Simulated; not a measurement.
## Relaxing Hf2Pt

Theory: DFT PBE, scalar-relativistic, plane waves, PAW. Cutoff 420 eV, Γ-centred k mesh, Gaussian smearing, no spin polarisation in the final step.

This is the end of a relaxation of cell and atoms.

```xyz
6
Lattice="6.0147 0.0000 0.0000 0.0000 6.0147 0.0000 0.0000 0.0000 4.1762" Properties=species:S:1:pos:R:3 pbc="T T T"
Hf    1.8332    1.8332    0.0000
Hf    1.1742    4.8405    2.0881
Hf    4.1815    4.1815    0.0000
Hf    4.8405    1.1742    2.0881
Pt    0.0000    0.0000    0.0000
Pt    3.0073    3.0073    2.0881
```

Energies over the elements count from the elements' standard structures at the same level, with no empirical corrections.

Problem. What space group does it have?

Solution. P4_2/mnm (No. 136). Conventional cell: a = 6.015 Å, c = 4.176 Å. Hf has 3 Pt at 2.59–2.67 Å; around Pt lie 6 Hf at 2.59–2.67 Å.

Problem. How far does it lie from the elements in energy?

Solution. -0.13 eV/atom.

Problem. Is it a metal?

Solution. Yes, bands cross the Fermi level on the 6×6×10 mesh.

The final run used a 6×6×10 mesh on its 6-atom cell and 0.10 eV smearing. The k mesh leaves about 4 meV/atom of noise in metals. Spin–orbit coupling is left out. The cell came from a trial start, so Hf2Pt may not exist in this structure.

Cost: 3 runs of about 8.8 core-minutes in all, on Intel Xeon Platinum 8375C (Ice Lake) (shared hosts).